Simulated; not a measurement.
input.yaml

```yaml
crystal:
  lattice:
    - [3.0386054025, 0.0, 0.0]
    - [0.0, 3.0386054025, 0.0]
    - [0.0, 0.0, 3.0386054025]
  atoms:
    - { symbol: Sb, position: [0.0, 0.0, 0.0] }
hamiltonian:
  xc: lda
  pseudopotentials:
    kind: paw
    paw:
      Sb: "pseudopotentials/Sb.paw"
basis:
  ecutwfc: 420
  fft_grid_basis: typed
kpoints:
  mp_grid: { grid: [17, 17, 17], shift: [0, 0, 0] }
magnetization:
  spin_polarized: false
scf:
  occupations: { method: fermi_dirac, width: 0.1 }
```

Output

```
Warning: the record states the generating functional pbe (its physics header spells it `PBE`), which answers neither for hamiltonian.xc's functional nor for the lda family's — results may be inconsistent (PPs are generated against a specific XC)
Engine: dft, x86_64-unknown-linux-gnu
Pseudopotentials: kind: paw
Pseudopotential: Sb, paw, valence charge 15, recommended cutoff 420 eV (normal) 
Functional definition: SPW92
  exchange = slater_x
  correlation = pw_c
Crystal: 1 atoms, lattice volume = 28.056 Å³
Basis set: ecut = 420 eV, 515 PW (Γ)
Bands: 12, of which v1, the nominal top of the filled ones, is band 8 counted from 1 (7 counted from 0)
Symmetry: 48 space group operations
Space group: Pm-3m (ITA 221), of the structure as read, at distance tolerance 3.0e-5 Å
k-points: 165 of 4913
Non-local potential: Sb, projectors of the file, l = 0: 2, l = 1: 2, l = 2: 2, l = 3: 2
PAW form: soft (Blöchl's): semilocal exchange-correlation on the pseudo side does not see the compensation charge
PAW frozen core: Sb, regenerated for the run's functional, and the local potential with it (the file was generated under x = pbe(κ = 0.804, μ = 0.2195149727645171), c = pbe(β = 0.06672455060314922))
PAW one-centre angular grid: Sb, 590 points (default); XC on 64 Gauss nodes
Initial density: superposition of atomic densities (neutral atoms: chi_scale 0, normalization atom), corrected by the library's trained network
Initial wavefunctions: pseudopotential atomic-orbital guess
Functional: x = slater, c = lda
SCF iter   1: F=—  HF=-6335.803610 eV  |F-HF|=—  |Δ(HF+E_count)|=         —  Δρ=6.31e-3  dr2=4.26e-3  ethr=1.77e-3  ⟨swp⟩=5.1  Hψ=11716  notcnv=0
SCF iter   2: F=—  HF=-6335.801183 eV  |F-HF|=—  |Δ(HF+E_count)|=   2.43e-3  Δρ=3.57e-3  dr2=1.45e-3  ethr=2.84e-5  ⟨swp⟩=1.8  Hψ=3514  notcnv=0
SCF iter   3: F=—  HF=-6335.800575 eV  |F-HF|=—  |Δ(HF+E_count)|=   6.08e-4  Δρ=3.92e-4  dr2=2.12e-5  ethr=9.64e-6  ⟨swp⟩=2.0  Hψ=2771  notcnv=0
SCF iter   4: F=—  HF=-6335.800570 eV  |F-HF|=—  |Δ(HF+E_count)|=   4.82e-6  Δρ=2.45e-4  dr2=9.26e-6  ethr=1.41e-7  ⟨swp⟩=2.0  Hψ=3185  notcnv=0
SCF iter   5: F=—  HF=-6335.800565 eV  |F-HF|=—  |Δ(HF+E_count)|=   5.53e-6  Δρ=7.99e-5  dr2=9.61e-7  ethr=6.17e-8  ⟨swp⟩=2.2  Hψ=2920  notcnv=0
SCF iter   6: F=-6335.800564 eV  HF=-6335.800564 eV  |F-HF|=4.62e-8  |Δ(HF+E_count)|=   5.79e-7  Δρ=1.80e-5  dr2=4.17e-8  ethr=6.67e-10  ⟨swp⟩=1.3  Hψ=5817  notcnv=0
SCF 1 converged in 6 iterations: F = -6335.800564 eV  dr2 = 4.17e-8
SCF converged after 6 iterations
Free energy (F): -6335.800564 eV
Harris-Foulkes:  -6335.800564 eV  (|F-HF|=4.62e-8)
Internal energy: -6335.782919 eV  (E = F + TS)
E sigma→0 (E₀):  -6335.791742 eV
Entropy (-TS):   -0.017645 eV (-17.645 meV/atom)
Fermi energy:    10.592151 eV
--- Per-component energies (eV) ---
  E_band       = -157.878059
  E_kinetic    = 208.988426
  E_local      = -1528.234858  (includes V_loc(G=0)·N_el)
  E_nonlocal   = 366.410126
  E_hartree    = 694.053801
  E_xc         = -138.345275
  E_vxc        = -97.944698  (∫ρ·V_xc dr)
  E_paw        = -4426.576370  (= ΣΔE_a)
  E_vpaw       = -495.213768  (= ΣTr[D̂ρ^β])
  E_aug_tail   = -0.000002  (compensation charges beyond the density's cutoff)
  E_ewald      = -1512.637591
  E_core_change = 0.558824  (= ΣΔE_core)
  E_smearing   = -0.017645  (= −TS)
  E_closure    = 0.000000  (closes the sum)
  Σ components = -6335.800564   (vs F -6335.800564, Δ=0.00e0)
```

The run behind this needed 5.3 s on 2 threads of Intel Xeon Platinum 8259CL (Skylake/Cascade Lake). The host was shared, and the program was a development build.
